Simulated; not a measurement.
Computed with DFT PBE, scalar-relativistic, plane waves, PAW. All cells share a 420 eV cutoff and Γ-centred k meshes spaced about 0.3 Å⁻¹ or finer (0.25 for metals, 2π included). No spin polarisation.

Temperature and zero-point effects are left out.

Two forms of Au2S3 were relaxed alike.

A.

```yaml
crystal:
  lattice:
    - [3.74299, 0.00000, 0.00000]
    - [-1.87150, 3.24153, 0.00000]
    - [0.00000, 0.00000, 8.45211]
  atoms:
    - { symbol: S, position: [0.66667, 0.33333, 0.32254] }
    - { symbol: S, position: [0.33333, 0.66667, 0.67746] }
    - { symbol: S, position: [0.00000, 0.00000, 0.00000] }
    - { symbol: Au, position: [0.66667, 0.33333, 0.81566] }
    - { symbol: Au, position: [0.33333, 0.66667, 0.18434] }
```

B.

```yaml
crystal:
  lattice:
    - [1.87104, 1.08024, 7.55711]
    - [-1.87104, 1.08024, 7.55711]
    - [0.00000, -2.16049, 7.55711]
  atoms:
    - { symbol: S, position: [0.00000, 0.00000, 0.00000] }
    - { symbol: S, position: [0.20933, 0.20933, 0.20933] }
    - { symbol: S, position: [0.79067, 0.79067, 0.79067] }
    - { symbol: Au, position: [0.40210, 0.40210, 0.40210] }
    - { symbol: Au, position: [0.59790, 0.59790, 0.59790] }
```

**Question.** Which is lower in energy, and by how much?

**Answer.** B is lower, by 18 meV/atom. A has space group P-3m1 (No. 164), 20.5 Å³/atom and no gap on its mesh; B has the tetradymite type, space group R-3m (No. 166), 18.3 Å³/atom and no gap. Even the lower one lies +0.22 eV/atom against the reference forms of the elements (uncorrected), so neither is stable at this level. In A, around S on a site of symmetry 3m lie 3 Au at 2.46 Å; S on a site of symmetry -3m has 6 Au at 2.66 Å; Au has 3 S at 2.46 Å and 3 S at 2.66 Å. In B, S on a site of symmetry -3m is surrounded by 6 Au at 2.66 Å; around S on a site of symmetry 3m lie 3 Au at 2.50 Å and 3 S at 2.90 Å; Au is surrounded by 3 S at 2.50 Å and 3 S at 2.66 Å. Both come from trial cells of a structure search, whose lowest cell (Fmm2, 26.6 Å³/atom) lies 205 meV/atom below the lower of the two.

The k mesh leaves some 4 meV/atom of noise in the energy of each metallic cell. Weakly bound directions are ill-defined at this level, which has no dispersion term (P-3m1, R-3m), and this can change margins and order among such cells. Spin–orbit coupling, which can matter for Au, is left out. Trial moments fell under 0.15 μB along the way in P-3m1 and R-3m; another start might hold them. Cells relaxed within their symmetry can be saddle points. Some types were kept out of the candidates beforehand, so the set may lack a known form.

Wall time of the runs with 5 atoms in the input, where recorded: PBE single point (4 runs), 11 to 21 s each; PBE cell relaxation (3 runs), 65 s to 3.4 min each. They ran on one thread of Arm Neoverse V1. Launch command: `dft run input.yaml --threads 1 --pin off --max-ram 2560MiB --backend cpu --events-out ev --progress --plain --runs-dir out`. Each time covers all that its run computed. The hosts were shared with other jobs. The program was a development build.
